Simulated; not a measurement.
The calculation used DFT PBE, scalar-relativistic, plane waves, PAW. All cells share a 420 eV cutoff and Γ-centred k meshes spaced about 0.3 Å⁻¹ or finer (0.25 for metals, 2π included). No spin polarisation in the final relaxations.

All energies are static (0 K, no zero-point motion). All come from trial cells, and lower structures may exist.

**Question.** Order these relaxed structures of Zr₇Ge by energy, lowest first, with the energy over the lowest of them.
A.

```xyz
8
Lattice="3.5900 0.0000 0.0000 0.0000 3.5900 0.0000 0.0000 0.0000 13.5732" Properties=species:S:1:pos:R:3 pbc="T T T"
Zr    1.7950    1.7950   12.1503
Zr    1.7950    1.7950    1.4229
Zr    0.0000    0.0000   10.3512
Zr    0.0000    0.0000    3.2220
Zr    1.7950    1.7950    5.0492
Zr    1.7950    1.7950    8.5240
Zr    0.0000    0.0000    6.7866
Ge    0.0000    0.0000    0.0000
```

B.

```xyz
8
Lattice="0.0000 4.4383 4.4383 4.4383 0.0000 4.4383 4.4383 4.4383 0.0000" Properties=species:S:1:pos:R:3 pbc="T T T"
Zr    4.4383    2.2191    2.2191
Zr    2.2191    4.4383    2.2191
Zr    0.0000    2.2191    2.2191
Zr    2.2191    0.0000    2.2191
Zr    4.4383    4.4383    4.4383
Zr    2.2191    2.2191    0.0000
Zr    2.2191    2.2191    4.4383
Ge    0.0000    0.0000    0.0000
```

C.

```xyz
8
Lattice="-3.5203 3.5203 3.5203 3.5203 -3.5203 3.5203 3.5203 3.5203 -3.5203" Properties=species:S:1:pos:R:3 pbc="T T T"
Zr    3.5203    0.0000    0.0000
Zr    0.0000    0.0000    3.5203
Zr    0.0000    3.5203    0.0000
Zr    1.7601    1.7601   -1.7601
Zr    1.7601   -1.7601    1.7601
Zr   -1.7601    1.7601    1.7601
Zr    1.7601    1.7601    1.7601
Ge    0.0000    0.0000    0.0000
```

D.

```xyz
8
Lattice="3.2229 0.0000 0.0000 -1.6115 2.7911 0.0000 0.0000 0.0000 20.0607" Properties=species:S:1:pos:R:3 pbc="T T T"
Zr    0.0000    1.8607   12.6227
Zr    0.0000    0.0000   10.0303
Zr    0.0000    1.8607   17.8113
Zr    0.0000    0.0000   15.2311
Zr    0.0000    1.8607    2.2494
Zr    0.0000    0.0000    4.8295
Zr    0.0000    1.8607    7.4379
Ge    0.0000    0.0000    0.0000
```

**Answer.** A (0 meV/atom), B (21 meV/atom), D (41 meV/atom), C (80 meV/atom). Forms: A P4/mmm; B Zr and Ge ordered on fcc sites, Fm-3m; D Zr and Ge ordered on hcp sites, P-6m2; C Zr and Ge ordered on bcc sites, Im-3m. Counting Zr atoms around Ge (those within 1.25 times the shortest such distance or 1.15 times the sum of covalent radii, 1.27 where that leaves under three; a plus sign parts nearer from farther groups): A has Ge 8+2; B has Ge 12; D has Ge 6; C has Ge 8+6.

A magnetic state wasn't ruled out in cells without spin, among them Im-3m. With atoms moved at random, Fm-3m came back. The P4/mmm cell has imaginary phonons, to 82i cm⁻¹, and moving its atoms led to a cell 20 meV/atom lower. Without a clear test, and held by symmetry: P-6m2 and Im-3m. Some candidate types were left out of the draw beforehand, so a known form may be missing.

Cost: 8 of the runs behind this (PBE cell relaxation; inputs of 8 atoms) took 14 s to 5.6 min of wall time each (median 41 s), on one thread of Arm Neoverse V1. Launch command: `dft run input.yaml --threads 1 --pin off --max-ram 2560MiB --backend cpu --events-out ev --progress --plain --runs-dir out`. The hosts were shared, and the program was a development build.
